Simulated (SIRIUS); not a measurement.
Runs of SIRIUS 7.10.0 on TiP. Symmetry: F-43m, No. 216, cubic system. Conventional cell: a = 5.551 Å, b = 5.551 Å, c = 5.551 Å, α = 90.00°, β = 90.00°, γ = 90.00°. Ti (site symmetry -43m) has 4 P at 2.40 Å as nearest neighbours. Around P (site symmetry -43m) lie 4 Ti at 2.40 Å. The cell was built by a generator and needn't be a form met in nature.

```tsv
level	U	form of the Hubbard term	hubbard projectors	start of the occupations	gap on the mesh (eV)	pressure (GPa)
PBE+U	Ti d U = 6 eV	simplified (Dudarev)	orthogonalised atomic orbitals	the program's own	none	(a)
PBE+U	Ti d U = 8 eV	simplified (Dudarev)	orthogonalised atomic orbitals	the program's own	none	7.9
PBE+U	Ti d U = 2 eV	simplified (Dudarev)	orthogonalised atomic orbitals	the program's own	none	1.7
PBE+U	Ti d U = 4 eV	simplified (Dudarev)	orthogonalised atomic orbitals	the program's own	none	3.7
PBE	-	-	-	-	none	(b)
```

Alike in all rows: task single point; potentials or basis PseudoDojo 0.4.1 PBE standard (scalar relativistic); no spin polarisation; cell as given; k mesh 8 × 8 × 8; cutoff (eV) 1152; smearing fermi-dirac 0.05 eV.

Fill in the values left out.

(a) 6.0; (b) 0.0.

Caveats: U without spin polarisation on a metal has little footing (some runs); the U is typed as a test and isn't derived for this compound (some runs).

A gap of «none» marks a metal or a gap under the smearing width.

Wall-clock times with 2 atoms in the input: PBE single point, 44 s; PBE+U single point (4 runs), 57 to 68 s each. They ran on one thread of Arm Neoverse V1. This isn't a like-for-like benchmark. The hosts were shared with other jobs.
